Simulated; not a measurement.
Computed with an electronic-structure code (plane waves, PAW, 420 eV cutoff): PBE, scalar-relativistic, no spin polarisation, 12×12×12 k-mesh, Gaussian smearing of 0.05 eV; PAW files: the program's generated set soft_2.

The calculation on XP, where X is one element, gave:

| Property | Result |
| --- | --- |
| Space group | Fm-3m (No. 225) |
| Conventional cell | a = 4.966 Å, b = 4.966 Å, c = 4.966 Å, α = 90.00°, β = 90.00°, γ = 90.00° |
| Volume | 15.31 Å³/atom |
| Band gap | zero (metallic) |
| Density of states at the Fermi level | 1.1 states/(eV·atom) |
| Bader charges | X 1.02; P -1.02 e |
| Formation energy from the elements (0 K, uncorrected) | 0.39 eV/atom (unstable against the elements) |
| Bulk modulus (Birch–Murnaghan) | 206 GPa |
| Pressure derivative B0′ | 4.4 |

Sites: X on 4b, P on 4a.

**Question.** Which element is X?
A. Os
B. Ta
C. Re
D. W

**Answer.** D. X is W, so the compound is WP.

This is a trial structure; measured cells of the compound in the Crystallography Open Database are in space group Pnma.

For elements this heavy, spin–orbit coupling would shift levels and gaps; it isn't included here. The cell is a metal with an odd number of electrons, and spin polarisation wasn't tried. A displaced or strained copy of the relaxed cell lay 2.5 meV/atom lower, so the structure isn't a true minimum at this level, unless the mesh, which matters in a metal, makes it so.

Timing: 9 of the runs behind this (PBE single point; inputs of 2 atoms) needed 0.85 to 9.3 s of wall time each (median 0.94 s), on 2 threads of Arm Neoverse V2. Launch command: `dft run input.yaml --threads 2 --pin off --max-ram 2662MiB --backend cpu --events-out ev --progress --plain --runs-dir out`. The hosts were shared, and the program was a development build.
